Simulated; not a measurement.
The guess for Li₂S was made by a generator: 4-connected net, bridging atoms on its edges (I4/mmm, No. 139). Lengths were set from tabulated atomic sizes, so they are only a guess.

```cif
data_structure
_symmetry_space_group_name_H-M 'I4/mmm'
_symmetry_Int_Tables_number 139
_cell_length_a 12.3267
_cell_length_b 12.3267
_cell_length_c 7.3982
_cell_angle_alpha 90.000
_cell_angle_beta 90.000
_cell_angle_gamma 90.000
_cell_volume 1124.13
loop_
_atom_site_label
_atom_site_type_symbol
_atom_site_symmetry_multiplicity
_atom_site_Wyckoff_symbol
_atom_site_fract_x
_atom_site_fract_y
_atom_site_fract_z
_atom_site_occupancy
Li1 Li 8 f 0.75000 0.75000 0.75000 1
Li2 Li 8 j 0.68050 0.50000 0.00000 1
S1 S 8 h 0.68050 0.68050 0.00000 1
```

These are results of an electronic-structure code, DFT PBE, scalar-relativistic, plane waves, PAW, not measurements. Cutoff 420 eV, Gaussian smearing, Γ-centred meshes. Cell and atoms relax on a converged mesh. The steps can't lower the symmetry of their start. No spin polarisation.

A guess keeps its type if space group and coordination stay and the shape of the cell changes little (axis ratios within about 15 %, angles within 6°); the volume may change.

Q: Will the relaxed cell still be of the starting type?

A: It keeps its type. The symmetry stays I4/mmm (No. 139). The volume per atom grows by 4.9 %, from 46.8 to 49.1 Å³. The shortest distance goes from 2.21 Å (Li–S) to 2.26 Å (Li–S). The ratio c/a of the conventional cell changes by a factor of 1.00. Counting neighbours within 15 % of an atom's shortest distance, the start has Li 2, S 4 and the end Li 2, S 4.

The last run used a 4×4×4 mesh for its 12-atom cell and Gaussian smearing of 0.02 eV. A structure relaxed within its symmetry needn't be a true minimum.

Wall-clock times with 12 atoms in the input, where recorded: PBE single point, 13 s; PBE cell relaxation, 86 s. They ran on one thread of Arm Neoverse V2. Launch command: `dft run input.yaml --threads 1 --pin off --max-ram 2560MiB --backend cpu --events-out ev --progress --plain --runs-dir out`. Each time covers all that its run computed. The hosts were shared, and the program was a development build.
